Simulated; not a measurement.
Level of theory: DFT PBE, scalar-relativistic, plane waves, PAW. Each cell gets a short relaxation within its symmetry: 420 eV, a coarse mesh through Γ, smearing of 0.15 eV, at most 16 steps to 0.08 eV/Å and 0.8 GPa. No spin polarisation. Energies are free energies per atom, good to about 0.1 eV/atom between metallic cells, end volumes are rough, and groups of ends are read at 0.1 Å.

Two trial cells of SnTeS4, not yet relaxed:

A.

```
CELL_PARAMETERS angstrom
-2.94882 2.94882 4.49532
2.94882 -2.94882 4.49532
2.94882 2.94882 -4.49532
ATOMIC_POSITIONS crystal
Sn 0.00000 0.00000 0.00000
Te 0.75000 0.25000 0.50000
S 0.40000 0.30000 0.42000
S 0.70000 0.12000 0.10000
S 0.88000 0.98000 0.58000
S 0.02000 0.60000 0.90000
```

B.

```
CELL_PARAMETERS angstrom
-2.54045 2.54045 5.79782
2.54045 -2.54045 5.79782
2.54045 2.54045 -5.79782
ATOMIC_POSITIONS crystal
Sn 0.50000 0.50000 0.00000
Te 0.00000 0.00000 0.00000
S 0.70796 0.70796 0.00000
S 0.29204 0.29204 0.00000
S 0.75000 0.25000 0.50000
S 0.25000 0.75000 0.50000
```

Question: Does the order of the two change on relaxation?

Answer: As given, B is lower by 1.88 eV/atom. Relaxed, A is lower by 0.26 eV/atom, so the order turns round. A goes from I-4 at 26.1 Å³/atom to I-4 at 31.8 Å³/atom and gains 2.44 eV/atom. B goes from I4/mmm at 24.9 Å³/atom to I4/mmm at 22.5 Å³/atom and gains 0.30 eV/atom. The closest pair in A goes from Te–S at 1.97 Å to Sn–S at 2.43 Å. The closest pair in B goes from Sn–S at 2.41 Å to S–S at 2.42 Å. At the end: counting S atoms around Sn and Te (those within 1.25 times the shortest such distance or 1.15 times the sum of covalent radii; the shortest distance is added where it is long for a bond), A has Sn 4, Te 4 and B has Sn 2 from 3.0 Å, Te 2. The lowest end among all the guesses of this search lies 0.19 eV/atom under the better of the two.

Spin–orbit coupling, which can matter for Te, is left out.

Cost: of two of the runs behind this (PBE cell relaxation; inputs of 6 atoms), the shorter took 28 s of wall time and the longer 45 s, on one thread of Intel Xeon at 2.7 GHz. Launch command: `dft run input.yaml --threads 1 --pin off --max-ram 2560MiB --backend cpu --events-out ev --progress --plain --runs-dir out`. The hosts were shared, and the program was a development build.
